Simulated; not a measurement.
## Energy, volume and coordination in Al3H

Computed with DFT PBE, scalar-relativistic, plane waves, PAW. Settings: cutoff 420 eV, Γ-centred meshes spaced at most about 0.3 Å⁻¹, and about 0.25 Å⁻¹ or finer for metals (2π included), Gaussian smearing. No spin polarisation.

Temperature and zero-point effects are left out. Rows are sorted by volume; energies count from the lowest form computed. Coordination counts Al atoms around H (those within 1.25 times the shortest such distance or 1.15 times the sum of covalent radii; a plus sign parts nearer from farther groups; the shortest distance is added where it is long for a bond). The table shows 7 of 10 forms computed.

| row | form | source | atoms | coordination | V (Å³/atom) | gap on mesh (eV) | ΔE (meV/atom) |
| --- | --- | --- | --- | --- | --- | --- | --- |
| 1 | P6_322 | invented | 8 | H 6 | 13.1 | 0 | 53 |
| 2 | P-6m2 | invented | 4 | H 6 from 2.2 Å | 13.4 | 0 | 60 |
| 3 | Pmmn | invented | 8 | H 4 | 13.5 | 0 | 0 |
| 4 | BiF3 (D0_3) type, Fm-3m | invented | 4 | H 8+6 from 2.7 Å | 14.7 | 0 | 255 |
| 5 | P6/mmm | invented | 4 | H 2 | 15.3 | 0 | 228 |
| 6 | Pma2 | invented | 8 | H 2 | 15.5 | 0 | 3 |
| 7 | P6/mmm | invented | 4 | H 12 from 3.0 Å | 16.8 | 0 | ? |

The cell of row 7:

```xyz
4
Lattice="5.3826 0.0000 0.0000 -2.6913 4.6615 0.0000 0.0000 0.0000 2.6808" Properties=species:S:1:pos:R:3 pbc="T T T"
Al    2.6913    0.0000    1.3404
Al   -1.3456    2.3307    1.3404
Al    1.3456    2.3307    1.3404
H     0.0000    0.0000    0.0000
```

Question: How far above the lowest form does the open row lie?

Answer: 0.56 eV/atom, which puts it above row 4, the highest in the table. Counting Al atoms around H, row 7 has H 12 from 3.0 Å and the lowest form (row 3) has H 4. Shaken at random and relaxed again, this cell falls into a cell with space group Pma2 (No. 28), 0.55 eV/atom lower, so it is a saddle point or a shallow minimum.

An observed structure of this formula, if there is one, may be missing.

With hydrogen, zero-point motion can shift such differences by 10 meV/atom or more. Cells without such a test can be saddle points. Some candidate types were left out of the draw beforehand, so a known form may be missing.
